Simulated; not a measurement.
Computed with DFT PBE, scalar-relativistic, plane waves, PAW. All cells share a 420 eV cutoff and Γ-centred k meshes spaced at most about 0.3 Å⁻¹ (2π included). No spin polarisation.

Each guess is relaxed in cell and atoms at zero pressure, on a coarse mesh first where it starts far from rest and then on a converged one. The steps can't lower the symmetry of the start, but it can rise. Energies are static (0 K, no zero-point motion).

Two unrelaxed guesses for Mg₃TeSe₂:

A.

```
CELL_PARAMETERS angstrom
4.08141 0.00000 0.00000
-2.04071 3.53461 0.00000
0.00000 0.00000 10.06829
ATOMIC_POSITIONS crystal
Mg 0.33333 0.66667 0.16576
Mg 0.66667 0.33333 0.83424
Mg 0.00000 0.00000 0.50000
Te 0.00000 0.00000 0.00000
Se 0.33333 0.66667 0.66867
Se 0.66667 0.33333 0.33133
```

B.

```
CELL_PARAMETERS angstrom
2.92705 1.68993 4.71772
-2.92705 1.68993 4.71772
0.00000 -3.37986 4.71772
ATOMIC_POSITIONS crystal
Mg 0.00000 0.50000 0.00000
Mg 0.50000 0.00000 0.00000
Mg 0.00000 0.00000 0.50000
Te 0.00000 0.00000 0.00000
Se 0.62571 0.62571 0.62571
Se 0.37429 0.37429 0.37429
```

**Question.** Do they relax into the same structure? If not, which is lower?

**Answer.** No. A ends lower, by 0.31 eV/atom. A: P-3m1 at 24.2 Å³/atom → P-3m1 at 22.8 Å³/atom; B: R-3m at 23.3 Å³/atom → R-3m at 31.4 Å³/atom. Counting Se or Te atoms around Mg (for each partner element, those within 1.25 times its shortest distance or 1.15 times the sum of covalent radii, where it is the nearest in units of that sum or under 1.3), the end of A has Mg 6 and the end of B has Mg 4. End of A. Conventional cell: a = 4.008 Å, c = 9.823 Å. Mg on a site of symmetry 3m is surrounded by 3 Se at 2.79 Å and 3 Te at 2.92 Å; Te has 6 Mg at 2.92 Å; Se is surrounded by 6 Mg at 2.79 Å; 1 more site not described. End of B. Conventional cell: a = 7.085 Å, c = 12.992 Å. Mg has 2 Se at 2.58 Å and 2 Te at 2.98 Å; Te has 6 Mg at 2.98 Å; Se is surrounded by 3 Mg at 2.58 Å.

Ends held by symmetry can be saddle points. Spin–orbit coupling, which can matter for Te, is left out.
